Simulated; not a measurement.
Input and command of a calculation (plane waves; scalar-relativistic PAW potentials unless the input names others):

```yaml
crystal:
  lattice:
    - [3.7530367444, 0.0, 0.0]
    - [-1.8765183722, 3.250225162, 0.0]
    - [0.0, 0.0, 32.0]
  atoms:
    - { symbol: Sn, position: [0.0, 0.0, 0.5] }
    - { symbol: Se, position: [0.3333333333, 0.6666666667, 0.5538707725] }
    - { symbol: Se, position: [0.3333333333, 0.6666666667, 0.4461292275] }
  periodic: [true, true, false]
basis:
  ecutwfc: 500
kpoints:
  mp_grid: { grid: [12, 12, 1], shift: [0.5, 0.5, 0.0] }
hamiltonian:
  xc: r2scan
scf:
  occupations: { method: gaussian, width: 0.1 }
  mixing: { algorithm: broyden, beta: 0.2 }
output:
  forces: true
  eigenvalues: true
  stress: true
```

```bash
dft run input.yaml --threads 1 --pin off --max-ram 2560MiB --backend cpu --events-out ev --progress --plain --runs-dir out
```

Abridged log:
```
Warning: crystal.symmetry: narrowed to the stabiliser of the k-point mesh — unitary ops 12 → 4; excluded 8 operations that carry a point of the 12×12×1 mesh (shift [0.5, 0.5, 0]) off the mesh (the run samples exactly the mesh kpoints.mp_grid names, as under crystal.symmetry.detect: false, and its converged state has the mesh's symmetry, not the crystal's; ε∞, the Born charges and the force constants of a linear response (`dielectric:` by the response, `phonons.method: dfpt`) are averaged over those of the crystal's operations that the state keeps within a tolerance, where `mesh_tensors`, `unav ...
Basis set: ecut = 500 eV, 9849 PW (Γ), exchange–correlation on 120×120×960 points (64 copies of the dense FFT grid, shifted against one another)
Bands: 28, of which v1, the nominal top of the filled ones, is band 23 counted from 1 (22 counted from 0)
Symmetry: 4 space group operations
k-points: 42 of 144 (time reversal used)
SCF iter   1: F=—  HF=-16995.226108 eV  |F-HF|=—  |Δ(HF+E_count)|=         —  Δρ=3.87e-3  dr2=1.17e-1  dr2_τ=7.12e-3  ethr=1.77e-3  ⟨swp⟩=13.3  Hψ=7618  notcnv=0
SCF iter   2: F=—  HF=-16995.231596 eV  |F-HF|=—  |Δ(HF+E_count)|=   5.49e-3  Δρ=2.60e-3  dr2=3.51e-2  dr2_τ=2.35e-4  ethr=2.54e-4  ⟨swp⟩=2.4  Hψ=2048  notcnv=0  defer=37  κ⁻¹=1.0e0(r=1)
SCF iter   3: F=—  HF=-16995.227482 eV  |F-HF|=—  |Δ(HF+E_count)|=   4.11e-3  Δρ=1.50e-3  dr2=5.84e-3  dr2_τ=5.69e-5  ethr=7.64e-5  ⟨swp⟩=3.0  Hψ=1916  notcnv=0  defer=37  κ⁻¹=7.5e-2(r=2)
SCF iter   4: F=—  HF=-16995.227954 eV  |F-HF|=—  |Δ(HF+E_count)|=   4.72e-4  Δρ=9.85e-4  dr2=2.23e-3  dr2_τ=2.65e-5  ethr=1.27e-5  ⟨swp⟩=2.1  Hψ=1674  notcnv=0  defer=37  κ⁻¹=7.5e-3(r=3)
SCF iter   5: F=—  HF=-16995.228764 eV  |F-HF|=—  |Δ(HF+E_count)|=   8.10e-4  Δρ=2.64e-4  dr2=1.60e-4  dr2_τ=3.00e-6  ethr=4.85e-6  ⟨swp⟩=2.9  Hψ=1814  notcnv=0  defer=37  κ⁻¹=2.4e-4(r=4)
SCF iter   6: F=—  HF=-16995.228845 eV  |F-HF|=—  |Δ(HF+E_count)|=   8.13e-5  Δρ=1.16e-4  dr2=3.46e-5  dr2_τ=6.34e-7  ethr=3.48e-7  ⟨swp⟩=3.4  Hψ=2435  notcnv=0  defer=37  κ⁻¹=8.0e-5(r=5)
SCF iter   7: F=—  HF=-16995.228889 eV  |F-HF|=—  |Δ(HF+E_count)|=   4.33e-5  Δρ=3.06e-5  dr2=2.60e-6  dr2_τ=4.44e-8  ethr=7.53e-8  ⟨swp⟩=3.6  Hψ=2654  notcnv=0  defer=37  κ⁻¹=1.9e-5(r=6)
SCF iter   8: F=—  HF=-16995.228889 eV  |F-HF|=—  |Δ(HF+E_count)|=   4.24e-7  Δρ=1.52e-5  dr2=6.90e-7  dr2_τ=1.55e-8  ethr=5.64e-9  ⟨swp⟩=2.1  Hψ=2148  notcnv=0  defer=37  κ⁻¹=3.5e-6(r=7)
SCF iter   9: F=—  HF=-16995.228889 eV  |F-HF|=—  |Δ(HF+E_count)|=   2.51e-7  Δρ=4.57e-6  dr2=4.46e-8  dr2_τ=2.04e-9  ethr=2.17e-10  ⟨swp⟩=16.6  Hψ=7842  notcnv=0  κ⁻¹=5.5e-7(r=8)
SCF iter  10: F=—  HF=-16995.228889 eV  |F-HF|=—  |Δ(HF+E_count)|=   9.87e-8  Δρ=2.99e-6  dr2=1.91e-8  dr2_τ=6.31e-10  ethr=9.69e-11  ⟨swp⟩=7.6  Hψ=4255  notcnv=0  κ⁻¹=1.0e-7(r=8)
SCF iter  11: F=-16995.228890 eV  HF=-16995.228890 eV  |F-HF|=4.26e-10  |Δ(HF+E_count)|=   2.52e-8  Δρ=5.87e-7  dr2=7.38e-10  dr2_τ=2.59e-11  ethr=4.15e-11  ⟨swp⟩=8.5  Hψ=4722  notcnv=0
SCF 1 converged in 11 iterations: F = -16995.228890 eV  dr2 = 7.38e-10
SCF converged after 11 iterations
Stability not checked: this state was not tested for a lower state beside it, because the mixer in use, unlike msr1, does not test its closes by its own steps (another_mixer; see scf.mixing.algorithm and scf.lower_state_search)
Free energy (F): -16995.228890 eV
Harris-Foulkes:  -16995.228890 eV  (|F-HF|=4.26e-10)
Internal energy: -16995.228546 eV  (E = F + TS)
E sigma→0 (E₀):  -16995.228718 eV
Entropy (-TS):   -0.000343 eV (-0.114 meV/atom)
Fermi energy:    -5.733528 eV
--- Forces (eV/Å), atoms counted from 1 ---
  atom   1  Sn     0.00008052    -0.00004649     0.00000000
  atom   2  Se    -0.00004029     0.00002326    -0.25407465
  atom   3  Se    -0.00004029     0.00002326     0.25407465
--- 2D stress c σ (N/m, compression-positive) ---
        0.094733       0.000698       0.000000
        0.000698       0.095539       0.000000
        0.000000       0.000000       0.000000
  P = ½ c Tr σ = 0.0951 N/m
  ° read free of the cell's end (the report's vacuum.weakly_bound_levels)
```

Apart from outputs and empty bands, the input differs from a reference run on usual settings in scf.mixing.algorithm: not typed → "broyden"; scf.mixing.beta: not typed → 0.2; kpoints.mp_grid.shift: not typed → [0.5, 0.5, 0.0]. The reference, at the same geometry (not necessarily relaxed), gave largest force 0.252 eV/Å, gap on the mesh 0.22 eV. This run converged in 11 SCF iterations (reference: 7) with an energy at zero smearing 0.09 meV/atom below the reference's, largest force 0.254 eV/Å, gap on the mesh 0.28 eV.

The run took 4.7 min on 1 thread of Intel(R) Xeon(R) Processor @ 2.50GHz (Skylake/Cascade Lake) (shared host), peak memory 1.5 GiB.